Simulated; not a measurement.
An input:

```yaml
crystal:
  lattice:
    - [0.0, 1.9971308717, 1.9971308717]
    - [1.9971308717, 0.0, 1.9971308717]
    - [1.9971308717, 1.9971308717, 0.0]
  atoms:
    - { symbol: Pt, position: [0.0, 0.0, 0.0] }
hamiltonian:
  xc: rpbe
  pseudopotentials:
    kind: paw
    paw:
      Pt: "pseudopotentials/Pt.paw"
basis:
  ecutwfc: 420
  fft_grid_basis: typed
kpoints:
  mp_grid: { grid: [22, 22, 22], shift: [0, 0, 0] }
magnetization:
  spin_polarized: false
scf:
  occupations: { method: fermi_dirac, width: 0.1 }
```

Output

```
Engine: dft, x86_64-unknown-linux-gnu
Pseudopotentials: kind: paw
Pseudopotential: Pt, paw, valence charge 18, recommended cutoff 420 eV (normal) 
Functional definition: RPBE
  parameter kappa = 0.804
  parameter beta = 0.06672455060314922
  exchange = rpbe_x(kappa = kappa, mu = beta*pi^2/3)
  correlation = pbe_c(beta = beta)
Crystal: 1 atoms, lattice volume = 15.931 Å³
Basis set: ecut = 420 eV, 331 PW (Γ)
Bands: 13, of which v1, the nominal top of the filled ones, is band 9 counted from 1 (8 counted from 0)
Symmetry: 48 space group operations
Space group: Fm-3m (ITA 225), of the structure as read, at distance tolerance 2.5e-5 Å
k-points: 328 of 10648
Non-local potential: Pt, projectors of the file, l = 0: 3, l = 1: 2, l = 2: 2, l = 3: 1
PAW form: soft (Blöchl's): semilocal exchange-correlation on the pseudo side does not see the compensation charge
PAW frozen core: Pt, regenerated for the run's functional, and the local potential with it (the file was generated under x = pbe(κ = 0.804, μ = 0.2195149727645171), c = pbe(β = 0.06672455060314922))
PAW one-centre angular grid: Pt, 590 points (default); XC on 64 Gauss nodes
Initial density: superposition of atomic densities (neutral atoms: chi_scale 0, normalization atom), corrected by the library's trained network
Initial wavefunctions: pseudopotential atomic-orbital guess
Functional: x = rpbe, c = pbe(β = 0.06672455060314922)
SCF iter   1: F=—  HF=-12536.818163 eV  |F-HF|=—  |Δ(HF+E_count)|=         —  Δρ=4.15e-3  dr2=1.18e-3  ethr=1.77e-3  ⟨swp⟩=5.0  Hψ=23020  notcnv=0
SCF iter   2: F=—  HF=-12536.818465 eV  |F-HF|=—  |Δ(HF+E_count)|=   3.02e-4  Δρ=2.04e-3  dr2=1.90e-4  ethr=6.58e-6  ⟨swp⟩=1.8  Hψ=7894  notcnv=0
SCF iter   3: F=—  HF=-12536.818609 eV  |F-HF|=—  |Δ(HF+E_count)|=   1.45e-4  Δρ=3.83e-4  dr2=5.91e-6  ethr=1.06e-6  ⟨swp⟩=2.1  Hψ=5704  notcnv=0
SCF iter   4: F=—  HF=-12536.818617 eV  |F-HF|=—  |Δ(HF+E_count)|=   7.85e-6  Δρ=3.67e-5  dr2=1.31e-7  ethr=3.28e-8  ⟨swp⟩=2.0  Hψ=5919  notcnv=0
iter 5 did not close the SCF: its close was put off for the readings that it lacked (scf_convergence_deferred on its scf_iter line)
SCF iter   5: F=-12536.818617 eV  HF=-12536.818617 eV  |F-HF|=9.13e-10  |Δ(HF+E_count)|=   4.10e-9  Δρ=4.31e-6  dr2=1.97e-9  ethr=7.28e-10  ⟨swp⟩=2.5  Hψ=6964  notcnv=0
SCF iter   6: F=-12536.818617 eV  HF=-12536.818617 eV  |F-HF|=2.00e-11  |Δ(HF+E_count)|=  2.71e-10  Δρ=8.93e-7  dr2=3.84e-11  ethr=1.10e-11  ⟨swp⟩=1.0  Hψ=11730  notcnv=0
SCF 1 converged in 6 iterations: F = -12536.818617 eV  dr2 = 3.84e-11
SCF converged after 6 iterations
Free energy (F): -12536.818617 eV
Harris-Foulkes:  -12536.818617 eV  (|F-HF|=2.00e-11)
Internal energy: -12536.761227 eV  (E = F + TS)
E sigma→0 (E₀):  -12536.789922 eV
Entropy (-TS):   -0.057391 eV (-57.391 meV/atom)
Fermi energy:    21.838523 eV
--- Per-component energies (eV) ---
  E_band       = -151.796198
  E_kinetic    = 636.547304
  E_local      = -1533.459345  (includes V_loc(G=0)·N_el)
  E_nonlocal   = 199.202226
  E_hartree    = 567.749300
  E_xc         = -261.614227
  E_vxc        = -302.189395  (∫ρ·V_xc dr)
  E_paw        = -9467.482354  (= ΣΔE_a)
  E_vpaw       = -287.395888  (= ΣTr[D̂ρ^β])
  E_aug_tail   = 0.000207  (compensation charges beyond the density's cutoff)
  E_ewald      = -2677.667017
  E_core_change = -0.037321  (= ΣΔE_core)
  E_smearing   = -0.057391  (= −TS)
  E_closure    = -0.000000  (closes the sum)
  Σ components = -12536.818617   (vs F -12536.818617, Δ=0.00e0)
```

Cost: the run behind this took 5.2 s on one thread (processor not recorded). The program was a development build.
